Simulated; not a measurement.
# FeN: relaxation of cell and atoms

Theory: DFT, PBE, PAW with the program's default frozen-core files, scalar-relativistic.

Command: `dft run input.yaml --threads 1 --pin off --max-ram 3072MiB --backend cpu --events-out ev --progress --plain --runs-dir out` The run took about 52 s on 1 thread of a shared machine.

```yaml
crystal:
  lattice:
    - [0.0, 2.2322827293, 2.2322827293]
    - [2.2322827293, 0.0, 2.2322827293]
    - [2.2322827293, 2.2322827293, 0.0]
  atoms:
    - { symbol: Fe, position: [0.0, 0.0, 0.0], spin: 3.0 }
    - { symbol: "N", position: [0.5, 0.5, 0.5] }
magnetization:
  spin_polarized: true
kpoints:
  mp_grid: { grid: [14, 14, 14] }
scf:
  occupations: { method: fermi_dirac, width: 0.05 }
hamiltonian:
  xc: pbe
  pseudopotentials: { kind: paw }
output:
  forces: true
  stress: true
  write_density: true
  write_potential: true
  elf: true
  volumetric_format: npy
relax:
  f_tol: 0.005
  max_steps: 80
  cell: {}
```

The run is spin-polarised from parallel moments and ends with 1.76 μB in the cell; other orders may lie lower.

The cell is built from the rocksalt type as a first guess.

The cutoff is 420 eV; energies and pressures of the walk include the program's estimate of the Pulay term.

Each frame lists the cell vectors (Å), then Cartesian positions (Å); symmetry keeps all forces zero. Free energies count from the first step, -4863.3200 eV.

The walk took 8 evaluations in all; steps that aren't listed are left out.

Step 1: E = 0.0 meV, P = -31.01 GPa

```
cell 0.0000 2.2323 2.2323 2.2323 0.0000 2.2323 2.2323 2.2323 0.0000
Fe    0.0000    0.0000    0.0000
N     2.2323    2.2323    2.2323
```

Step 2: E = -508.8 meV, P = -17.63 GPa

```
cell 0.0000 2.1214 2.1214 2.1214 0.0000 2.1214 2.1214 2.1214 0.0000
Fe    0.0000    0.0000    0.0000
N     2.1214    2.1214    2.1214
```

Step 4: E = -643.6 meV, P = -0.21 GPa

```
cell 0.0000 2.0178 2.0178 2.0178 0.0000 2.0178 2.0178 2.0178 0.0000
Fe    0.0000    0.0000    0.0000
N     2.0178    2.0178    2.0178
```

Step 5: E = -643.7 meV, P = -0.01 GPa

```
cell 0.0000 2.0170 2.0170 2.0170 0.0000 2.0170 2.0170 2.0170 0.0000
Fe    0.0000    0.0000    0.0000
N     2.0170    2.0170    2.0170
```

Step 6: E = -636.1 meV, P = -0.49 GPa (the cell of the step before, solved again on a basis chosen afresh, hence the jump)

How does the relaxation end?

It converges, with a = 4.030 Å, b = 4.030 Å, c = 4.030 Å, α = 90.00°, β = 90.00°, γ = 90.00° (conventional cell, space group Fm-3m). The last solve (on a basis chosen afresh for the final cell, so its energy is not quite comparable) gives E = -636.2 meV, P = 0.03 GPa:
```
cell 0.0000 2.0149 2.0149 2.0149 0.0000 2.0149 2.0149 2.0149 0.0000
Fe    0.0000    0.0000    0.0000
N     2.0149    2.0149    2.0149
```
